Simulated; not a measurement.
**LaHg (NaTl type): equation of state**

Aim: the bulk modulus of LaHg (NaTl type) from energies at several volumes around the relaxed one. The cell was built by placing the elements on the sites of a structure type; the runs don't test whether it is the stable form.

Method: DFT PBEsol, scalar-relativistic, plane waves, PAW.

5 further runs of the same task are left out: 1 for a known fault of the program, 3 that didn't finish, 1 set aside as unsound or not needed.

## Step 1: The starting structure

Symmetry: Fd-3m, No. 227, cubic system. Conventional cell: a = 7.453 Å, b = 7.453 Å, c = 7.453 Å, α = 90.00°, β = 90.00°, γ = 90.00°. La (site symmetry -43m) has 4 La at 3.23 Å and 4 Hg at 3.23 Å as nearest neighbours. Around Hg (site symmetry -43m) lie 4 La at 3.23 Å and 4 Hg at 3.23 Å.

Coordinates:

```
La Hg
1.0
     0.00000    3.72673    3.72673
     3.72673    0.00000    3.72673
     3.72673    3.72673    0.00000
La Hg
2 2
Direct
  0.75000 0.75000 0.75000
  0.50000 0.50000 0.50000
  0.00000 0.00000 0.00000
  0.25000 0.25000 0.25000
```

An earlier run at PBEsol left this cell at 25.879 Å³/atom and 0.00 GPa (8×8×8 mesh).

Volume factors to run: 0.980, 1.020, 0.960, 1.040.

## Step 2: At 0.980 of the relaxed volume

input.yaml

```yaml
crystal:
  lattice:
    - [0.0, 3.701716178, 3.701716178]
    - [3.701716178, 0.0, 3.701716178]
    - [3.701716178, 3.701716178, 0.0]
  atoms:
    - { symbol: La, position: [0.75, 0.75, 0.75] }
    - { symbol: La, position: [0.5, 0.5, 0.5] }
    - { symbol: Hg, position: [0.0, 0.0, 0.0] }
    - { symbol: Hg, position: [0.25, 0.25, 0.25] }
basis:
  ecutwfc: 420
  ecutrho_ratio: 4
kpoints:
  mp_grid: { grid: [8, 8, 8] }
hamiltonian:
  xc: pbesol
scf:
  occupations: { method: gaussian, width: 0.05 }
output:
  forces: true
  stress: true
  eigenvalues: true
```

Run with:

```bash
$ dft run input.yaml --threads 4 --pin off --max-ram 4096MiB --backend cpu --events-out ev --progress --plain --runs-dir out
```

The log of the run (excerpt; [...] marks lines left out):

```text
Warning: RAYON_NUM_THREADS=4 ignored (pool sized by the plan → 4); use --threads N
[...]
Pseudopotentials: kind: paw
Pseudopotential: La, paw, valence charge 11, recommended cutoff 420 eV (normal), La.paw
Pseudopotential: Hg, paw, valence charge 20, recommended cutoff 420 eV (normal), Hg.paw
Functional definition: PBEsol
[...]
Crystal: 4 atoms, lattice volume = 101.447 Å³
Basis set: ecut = 420 eV, 1989 PW (Γ), exchange–correlation on 72×72×72 points (8 copies of the dense FFT grid, shifted against one another)
Bands: 38, of which v1, the nominal top of the filled ones, is band 31 counted from 1 (30 counted from 0)
Symmetry: 48 space group operations
Space group: Fd-3m (ITA 227), of the structure as read, at distance tolerance 4.7e-5 Å
k-points: 29 of 512
[...]
SCF iter   1: F=—  HF=-39659.489737 eV  |F-HF|=—  |Δ(HF+E_count)|=         —  Δρ=3.73e-3  dr2=1.70e-2  ethr=1.77e-3  ⟨swp⟩=7.6  Hψ=5174  notcnv=0
[...]
SCF iter   6: F=-39659.487660 eV  HF=-39659.487660 eV  |F-HF|=4.70e-8  |Δ(HF+E_count)|=   2.54e-7  Δρ=7.15e-6  dr2=8.37e-8  ethr=1.61e-10  ⟨swp⟩=10.3  Hψ=6116  notcnv=0
[...]
SCF converged after 6 iterations
Free energy (F): -39659.487660 eV
[...]
E sigma→0 (E₀):  -39659.483910 eV
Entropy (-TS):   -0.007500 eV (-1.875 meV/atom)
Fermi energy:    15.892171 eV
[...]
--- Forces (eV/Å), atoms counted from 1 ---
  atom   1  La    -0.00000000    -0.00000000    -0.00000000
  atom   2  La     0.00000000    -0.00000000     0.00000000
  atom   3  Hg    -0.00000000    -0.00000000     0.00000000
  atom   4  Hg     0.00000000     0.00000000     0.00000000
[...]
--- Stress (GPa, compression-positive) ---
        1.234372       0.000000       0.000000
        0.000000       1.234372      -0.000000
        0.000000       0.000000       1.234372
  P = ⅓ Tr σ = 1.2344 GPa (12.344 kbar)
--- Band table (eV; the first three rows and the last of 29) ---
[...]
```

Wall time 3.9 s (4 threads of Arm Neoverse N1, shared host); peak memory 0.48 GiB.

Result: volume 25.362 Å³/atom, pressure 1.23 GPa, a metal on this mesh.

## Step 3: At 1.020 of the relaxed volume

input.yaml: that of step 2 with these lines changed.

```diff
@@ -2,5 +2,5 @@
   lattice:
-    - [0.0, 3.701716178, 3.701716178]
-    - [3.701716178, 0.0, 3.701716178]
-    - [3.701716178, 3.701716178, 0.0]
+    - [0.0, 3.7514095732, 3.7514095732]
+    - [3.7514095732, 0.0, 3.7514095732]
+    - [3.7514095732, 3.7514095732, 0.0]
   atoms:
```

Run with:

```bash
$ dft run input.yaml --threads 4 --pin off --max-ram 4096MiB --backend cpu --events-out ev --progress --plain --runs-dir out
```

The log of the run (excerpt; [...] marks lines left out):

```text
Warning: RAYON_NUM_THREADS=4 ignored (pool sized by the plan → 4); use --threads N
[...]
[... 4 set-up lines as earlier in the session ...]
[...]
Crystal: 4 atoms, lattice volume = 105.588 Å³
Basis set: ecut = 420 eV, 2085 PW (Γ), exchange–correlation on 72×72×72 points (8 copies of the dense FFT grid, shifted against one another)
Bands: 38, of which v1, the nominal top of the filled ones, is band 31 counted from 1 (30 counted from 0)
[... 2 set-up lines as earlier in the session ...]
k-points: 29 of 512
[...]
SCF iter   1: F=—  HF=-39659.490549 eV  |F-HF|=—  |Δ(HF+E_count)|=         —  Δρ=3.71e-3  dr2=1.82e-2  ethr=1.77e-3  ⟨swp⟩=7.9  Hψ=5351  notcnv=0
[...]
SCF iter   6: F=-39659.488242 eV  HF=-39659.488242 eV  |F-HF|=4.75e-8  |Δ(HF+E_count)|=   2.00e-7  Δρ=7.20e-6  dr2=8.61e-8  ethr=1.61e-10  ⟨swp⟩=10.8  Hψ=5981  notcnv=0
[...]
SCF converged after 6 iterations
Free energy (F): -39659.488242 eV
[...]
E sigma→0 (E₀):  -39659.484635 eV
Entropy (-TS):   -0.007214 eV (-1.804 meV/atom)
Fermi energy:    15.156254 eV
[...]
--- Forces (eV/Å), atoms counted from 1 ---
  atom   1  La     0.00000000     0.00000000     0.00000000
  atom   2  La    -0.00000000     0.00000000    -0.00000000
  atom   3  Hg    -0.00000000    -0.00000000     0.00000000
  atom   4  Hg    -0.00000000     0.00000000    -0.00000000
[...]
--- Stress (GPa, compression-positive) ---
       -1.098815      -0.000000       0.000000
        0.000000      -1.098815       0.000000
       -0.000000       0.000000      -1.098815
  P = ⅓ Tr σ = -1.0988 GPa (-10.988 kbar)
--- Band table (eV; the first three rows and the last of 29) ---
[...]
```

It took 4 s on 4 threads of Arm Neoverse N1, shared host; peak memory 0.48 GiB.

This gives: volume 26.397 Å³/atom, pressure -1.10 GPa, a metal on this mesh.

## Step 4: At 0.960 of the relaxed volume

input.yaml: that of step 3 with these lines changed.

```diff
@@ -2,5 +2,5 @@
   lattice:
-    - [0.0, 3.7514095732, 3.7514095732]
-    - [3.7514095732, 0.0, 3.7514095732]
-    - [3.7514095732, 3.7514095732, 0.0]
+    - [0.0, 3.6763611618, 3.6763611618]
+    - [3.6763611618, 0.0, 3.6763611618]
+    - [3.6763611618, 3.6763611618, 0.0]
   atoms:
```

Run with:

```bash
$ dft run input.yaml --threads 4 --pin off --max-ram 4096MiB --backend cpu --events-out ev --progress --plain --runs-dir out
```

The log of the run (excerpt; [...] marks lines left out):

```text
Warning: RAYON_NUM_THREADS=4 ignored (pool sized by the plan → 4); use --threads N
[...]
[... 4 set-up lines as earlier in the session ...]
[...]
Crystal: 4 atoms, lattice volume = 99.377 Å³
Basis set: ecut = 420 eV, 1917 PW (Γ), exchange–correlation on 72×72×72 points (8 copies of the dense FFT grid, shifted against one another)
Bands: 38, of which v1, the nominal top of the filled ones, is band 31 counted from 1 (30 counted from 0)
[... 1 set-up line as earlier in the session ...]
Space group: Fd-3m (ITA 227), of the structure as read, at distance tolerance 4.6e-5 Å
k-points: 29 of 512
[...]
SCF iter   1: F=—  HF=-39659.465353 eV  |F-HF|=—  |Δ(HF+E_count)|=         —  Δρ=3.77e-3  dr2=1.66e-2  ethr=1.77e-3  ⟨swp⟩=7.8  Hψ=5334  notcnv=0
[...]
SCF iter   6: F=-39659.463006 eV  HF=-39659.463006 eV  |F-HF|=4.03e-8  |Δ(HF+E_count)|=   2.02e-7  Δρ=6.53e-6  dr2=6.95e-8  ethr=1.61e-10  ⟨swp⟩=9.8  Hψ=6023  notcnv=0
[...]
SCF converged after 6 iterations
Free energy (F): -39659.463006 eV
[...]
E sigma→0 (E₀):  -39659.458848 eV
Entropy (-TS):   -0.008317 eV (-2.079 meV/atom)
Fermi energy:    16.284613 eV
[...]
--- Forces (eV/Å), atoms counted from 1 ---
  atom   1  La    -0.00000000     0.00000000     0.00000000
  atom   2  La     0.00000000     0.00000000    -0.00000000
  atom   3  Hg    -0.00000000     0.00000000     0.00000000
  atom   4  Hg    -0.00000000     0.00000000     0.00000000
[...]
--- Stress (GPa, compression-positive) ---
        2.606104       0.000000      -0.000000
        0.000000       2.606104      -0.000000
        0.000000      -0.000000       2.606104
  P = ⅓ Tr σ = 2.6061 GPa (26.061 kbar)
--- Band table (eV; the first three rows and the last of 29) ---
[...]
```

Run time: 3.8 s. Hardware: 4 threads of Arm Neoverse N1, shared host; peak memory 0.48 GiB.

This gives: volume 24.844 Å³/atom, pressure 2.61 GPa, no gap.

## Step 5: Volume × 1.040

input.yaml: that of step 4 with these lines changed.

```diff
@@ -2,5 +2,5 @@
   lattice:
-    - [0.0, 3.6763611618, 3.6763611618]
-    - [3.6763611618, 0.0, 3.6763611618]
-    - [3.6763611618, 3.6763611618, 0.0]
+    - [0.0, 3.7757700582, 3.7757700582]
+    - [3.7757700582, 0.0, 3.7757700582]
+    - [3.7757700582, 3.7757700582, 0.0]
   atoms:
@@ -23 +23,5 @@
   eigenvalues: true
+  write_density: true
+  write_potential: true
+  elf: true
+  volumetric_format: npy
```

Run with:

```bash
$ dft run input.yaml --threads 4 --pin off --max-ram 4096MiB --backend cpu --events-out ev --progress --plain --runs-dir out
```

The log of the run (excerpt; [...] marks lines left out):

```text
Warning: RAYON_NUM_THREADS=4 ignored (pool sized by the plan → 4); use --threads N
[...]
[... 4 set-up lines as earlier in the session ...]
[...]
Crystal: 4 atoms, lattice volume = 107.658 Å³
Basis set: ecut = 420 eV, 2085 PW (Γ), exchange–correlation on 72×72×72 points (8 copies of the dense FFT grid, shifted against one another)
Bands: 38, of which v1, the nominal top of the filled ones, is band 31 counted from 1 (30 counted from 0)
[... 1 set-up line as earlier in the session ...]
Space group: Fd-3m (ITA 227), of the structure as read, at distance tolerance 4.8e-5 Å
k-points: 29 of 512
[...]
SCF iter   1: F=—  HF=-39659.469567 eV  |F-HF|=—  |Δ(HF+E_count)|=         —  Δρ=3.67e-3  dr2=1.83e-2  ethr=1.77e-3  ⟨swp⟩=8.0  Hψ=5533  notcnv=0
[...]
SCF iter   6: F=-39659.467666 eV  HF=-39659.467666 eV  |F-HF|=4.25e-8  |Δ(HF+E_count)|=   2.13e-7  Δρ=7.35e-6  dr2=8.60e-8  ethr=1.61e-10  ⟨swp⟩=15.7  Hψ=9943  notcnv=0
[...]
SCF converged after 6 iterations
Free energy (F): -39659.467666 eV
[...]
E sigma→0 (E₀):  -39659.463888 eV
Entropy (-TS):   -0.007556 eV (-1.889 meV/atom)
Fermi energy:    14.808367 eV
[...]
--- Forces (eV/Å), atoms counted from 1 ---
  atom   1  La    -0.00000000     0.00000000    -0.00000000
  atom   2  La     0.00000000    -0.00000000     0.00000000
  atom   3  Hg     0.00000000     0.00000000     0.00000000
  atom   4  Hg     0.00000000     0.00000000     0.00000000
[...]
--- Stress (GPa, compression-positive) ---
       -2.065356       0.000000       0.000000
       -0.000000      -2.065356       0.000000
       -0.000000      -0.000000      -2.065356
  P = ⅓ Tr σ = -2.0654 GPa (-20.654 kbar)
--- Band table (eV; the first three rows and the last of 29) ---
[...]
```

Run time: 5.1 s. Hardware: 4 threads of Arm Neoverse N1, shared host; peak memory 0.49 GiB.

In short: volume 26.915 Å³/atom, pressure -2.07 GPa, metallic.

The maps below are laid out on this run's own conventional cell (a, b, c = 7.552, 7.552, 7.552 Å).

Density in a lattice plane of the grid's cell (edges 7.55 and 7.55 Å, at 0.000 of the third edge), which holds La and Hg.

Values in e/Å³, 12 rows by 12 columns:
```
 5.31  1.53  0.20  0.10  0.20  1.10  1.61  1.10  0.20  0.09  0.20  1.54
 0.31  0.20  0.11  0.09  0.10  0.20  0.32  0.20  0.10  0.09  0.11  0.20
 0.10  0.09  0.09  0.10  0.09  0.10  0.10  0.10  0.09  0.10  0.09  0.09
 0.32  0.20  0.10  0.09  0.11  0.20  0.31  0.20  0.11  0.09  0.10  0.20
 1.61  1.10  0.20  0.09  0.20  1.53  5.31  1.54  0.20  0.10  0.20  1.10
 1.38  1.61  0.32  0.10  0.31  5.31 17.47  5.31  0.31  0.10  0.32  1.61
 1.61  1.10  0.20  0.09  0.20  1.54  5.31  1.53  0.20  0.10  0.20  1.10
 0.32  0.20  0.10  0.09  0.11  0.20  0.31  0.20  0.11  0.09  0.10  0.20
 0.10  0.10  0.09  0.10  0.09  0.09  0.10  0.09  0.09  0.10  0.09  0.10
 0.31  0.20  0.11  0.09  0.10  0.20  0.32  0.20  0.10  0.09  0.11  0.20
 5.31  1.54  0.20  0.10  0.20  1.10  1.61  1.10  0.20  0.09  0.20  1.53
17.47  5.31  0.31  0.10  0.32  1.61  1.38  1.61  0.32  0.10  0.31  5.31
```
Columns run along the first of these edges and rows up along the second, over one cell in 12 and 12 even steps from the bottom left corner. Atoms in the plane (fractional): La at (0.00, 0.50), La at (0.50, 0.00), Hg at (0.00, 0.00), Hg at (0.50, 0.50).

ELF in the same plane.

Ten even steps from ' ' (0.00) to '@' (0.81):
```
##**++==----::..--%%@@**--**@@%%--..::----==++**
++++==------::..::++@@@@@@@@@@++::..::------==++
----------::::::..::==******==::..::::::--------
--------::::::::::..............::::::::::------
::::::::::::::::::::::::::::::::::::::::::::::::
........::::::::::--------------::::::::::......
****==::..::::::------------------::::::..::==**
@@@@@@++::..::------==++++++==------::..::++@@@@
--**@@%%--..::----==++**##**++==----::..--%%@@**
  ::@@@@==..::----==**##@@##**==----::..==@@@@::
--**@@%%--..::----==++**##**++==----::..--%%@@**
@@@@@@++::..::------==++++++==------::..::++@@@@
****==::..::::::------------------::::::..::==**
........::::::::::--------------::::::::::......
::::::::::::::::::::::::::::::::::::::::::::::::
--------::::::::::..............::::::::::------
----------::::::..::==******==::..::::::--------
++++==------::..::++@@@@@@@@@@++::..::------==++
##**++==----::..--%%@@**--**@@%%--..::----==++**
@@##**==----::..==@@@@::  ::@@@@==..::----==**##
```
Columns run along the first of these edges and rows up along the second, over one cell in 24 and 20 even steps from the bottom left corner. Atoms in the plane (fractional): La at (0.00, 0.50), La at (0.50, 0.00), Hg at (0.00, 0.00), Hg at (0.50, 0.50).

Both are smooth fields of the valence electrons: close to the nuclei they are not physical.

## Step 6: Energy and pressure against volume

Energies have the smearing extrapolated to zero and count from the lowest point.

```
volume (Å³/atom)  energy (meV/atom)  pressure (GPa)  gap (eV)
          24.844               8.27            2.61     metal
          25.362               2.00            1.23     metal
          25.879               0.00            0.00     metal
          26.397               1.82           -1.10     metal
          26.915               7.01           -2.07     metal
```

volume (Å³/atom), energy (meV/atom) and a bar:
```
    24.84        8.3 ##############################
    25.36        2.0 #######
    25.88        0.0 
    26.40        1.8 #######
    26.91        7.0 #########################
```

## Step 7: Summary of results

| quantity | value |
| --- | --- |
| V0 | 25.882 Å³/atom |
| B0 | 59 GPa |
| B0′ | 4.9 |
| scatter of the fit | 0.004 meV/atom |

In words: The fitted minimum lies at 25.88 Å³/atom, and the bulk modulus is 59 GPa. One per cent of compression takes about 0.59 GPa. These are values at 0 K without zero-point motion. Spin–orbit coupling is left out, though the cell holds Hg; in elements this heavy it can shift levels and gaps by tenths of an eV.
